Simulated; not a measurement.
**Y5AlN6 and its competing phases**

The calculation used DFT PBE, scalar-relativistic, plane waves, PAW. Settings: cutoff 420 eV, Γ-centred meshes spaced at most about 0.3 Å⁻¹ (2π included), Gaussian smearing. No spin polarisation.

Formation energies are uncorrected and refer to the elements' standard structures at the same level (N₂ as a molecule).

All energies are static (0 K, no zero-point motion).

The competitors are the elements and 11 reference phases of this chemical system (from databases or known types, among them AlN, Y2Al, Y2AlN3, Y3Al, Y3Al2, Y5Al3, YAl, YAl2), relaxed at the same level; other known phases may be missing.

The candidate was reached from: Y and Al ordered on rock salt sites.

Space group P4/mmm (No. 123). a = 3.432 Å, b = 3.432 Å, c = 14.254 Å, α = 90.00°, β = 90.00°, γ = 90.00°
| atom | site | symmetry | x | y | z |
| --- | --- | --- | --- | --- | --- |
| Y | 2g | 4mm | 0.0000 | 0.0000 | 0.8272 |
| Y | 1c | 4/mmm | 0.5000 | 0.5000 | 0.0000 |
| Y | 2h | 4mm | 0.5000 | 0.5000 | 0.3472 |
| Al | 1b | 4/mmm | 0.0000 | 0.0000 | 0.5000 |
| N | 1a | 4/mmm | 0.0000 | 0.0000 | 0.0000 |
| N | 2h | 4mm | 0.5000 | 0.5000 | 0.1714 |
| N | 2g | 4mm | 0.0000 | 0.0000 | 0.3531 |
| N | 1d | 4/mmm | 0.5000 | 0.5000 | 0.5000 |

Task: Into what would it decompose?

Result: Its formation energy is -1.465 eV/atom. The lowest competing mixture at this composition is this:

| phase | space group | source | share of atoms | ΔE_f (eV/atom) |
| --- | --- | --- | --- | --- |
| AlN | P6_3mc (No. 186) | COD | 0.1667 | -1.368 |
| YN | Fm-3m (No. 225) | textbook type | 0.8333 | -1.699 |

The mixture lies at -1.644 eV/atom, and the candidate lies 179 meV/atom above it. The candidate matches no cell in the subsets of the Crystallography Open Database and the Materials Project at hand. It is metastable at best. Whether it is a true minimum wasn't tested by phonons.
